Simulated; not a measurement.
**W started on a Hf site in monoclinic HfO2, 96 atoms, charge +2 (first site at 0.639, 0.521, 0.604 in fractions of the cell)**

All numbers come from an electronic-structure code (PAW, plane waves, no spin–orbit coupling) at the single k point (¼, ¼, ¼) without its symmetry partners. The atoms were relaxed with PBEsol in a fixed cell; other functionals are single points on those atoms unless said otherwise. The valence top and gap of the host come from its small cell on a dense mesh, with the band extrema sought between the mesh points, lined up by the mean potential, PBEsol gap 3.97 eV, HSE06 gap 5.67 eV. The charge correction uses an assumed dielectric constant of 18.

Cell: a = 10.192 Å, b = 10.353 Å, c = 10.541 Å, α = 90.00°, β = 99.61°, γ = 90.00°.

Nearest atoms after relaxation, from the placed atom (for vacancies from the middle of the vacant sites): O at 1.87 Å, O at 1.89 Å, O at 1.97 Å, O at 2.01 Å, O at 2.01 Å, O at 2.14 Å, O at 2.18 Å, Hf at 3.33 Å.

Chemical potentials μ are those of reference phases of the elements at zero temperature by the same functional (the usual solids, diamond for C, grey Sn, and the molecules H2, N2, O2, F2, Cl2, Br2 and S8).

```tsv
functional	E(defect) − E(host) − Σ nμ + q·E_VBM (eV)	monopole (eV)	alignment (eV)	formation energy at E_F = VBM (eV)	moment (μB)	wall time, shared host
PBEsol	1.11	0.44	-0.24	1.31	0 (no spin)	8.4 s on NVIDIA GB200 (relaxation)
HSE06	-0.28	0.44	-0.22	-0.06	0 (no spin)	52 s on NVIDIA GB200
```

HSE06 one-electron levels near the gap (the ten most localised at most), from the host's valence top, not corrected for the charge's images:

```tsv
level (eV)	spin	filling	atoms sharing it	element of the atom with most weight
-0.30	both	2.00	32.1	spread
-0.14	both	2.00	18.4	O
-0.05	both	2.00	20.4	O
3.76	both	0.00	2.9	W
4.08	both	0.00	3.1	W
5.36	both	0.00	3.9	W
5.97	both	0.00	66.3	spread
```

All elements are taken at their own reference at once; growth conditions shift these energies, within the limits that competing phases set.

The runs had no spin; a d shell or close levels can favour a state with a moment.

One k point and a cell of this size can leave errors of several tenths of an eV in such numbers.
